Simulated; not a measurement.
The system is PdS.

```xyz
2
Lattice="0.0000 2.9610 2.9610 2.9610 0.0000 2.9610 2.9610 2.9610 0.0000" Properties=species:S:1:pos:R:3 pbc="T T T"
Pd    0.0000    0.0000    0.0000
S     1.4805    1.4805    1.4805
```

Measurements of this composition are mostly on another form, of space group No. 84.

```yaml
Program: an electronic-structure code
Task: relaxation of cell and atoms
Functional: PBE
Potentials_or_basis: built-in PAW
Cutoff: "420 eV (not typed: the program's choice for these potentials)"
k_mesh: 8 × 8 × 8
Occupations: fermi-dirac, width 0.05 eV
Spin: no spin polarisation
```

At the start: volume 25.96 Å³/atom.

Q: How do energy, volume and symmetry change on relaxing?

A: It ends after 6 steps and the volume is 19.99 Å³/atom (-23.0 %); space group F-43m (No. 216, to 0.05 Å).

Step by step:
| step | energy change (eV) | largest force (eV/Å) | volume (Å³) |
| --- | --- | --- | --- |
| 1 | 0.0000 | 0.0000 | 51.92 |
| 2 | -0.4779 | 0.0000 | 44.69 |
| 3 | -0.5820 | 0.0000 | 38.17 |
| 4 | -0.6059 | 0.0000 | 40.41 |
| 5 | -0.6074 | 0.0000 | 39.97 |
| 6 | -0.6046 | 0.0000 | 39.97 |

Final structure:
```
Pd S
1.0
     0.00000    2.71381    2.71381
     2.71381    0.00000    2.71381
     2.71381    2.71381    0.00000
Pd S
1 1
Cartesian
  0.0000 0.0000 0.0000
  1.3569 1.3569 1.3569
```

Caveat: the volume moved by over 15 %; the plane-wave basis is chosen anew once the cell has moved, so the energies of steps on either side of that aren't comparable.

Cost: the PBE cell relaxation behind this (2 atoms in its input) took 7.7 s of wall time on 2 threads of Arm Neoverse V1, with a peak memory of 0.33 GiB. Launch command: `dft run input.yaml --threads 2 --pin off --max-ram 5632MiB --backend cpu --events-out ev --progress --plain --runs-dir out`. The host was shared with other jobs. The program was a development build.
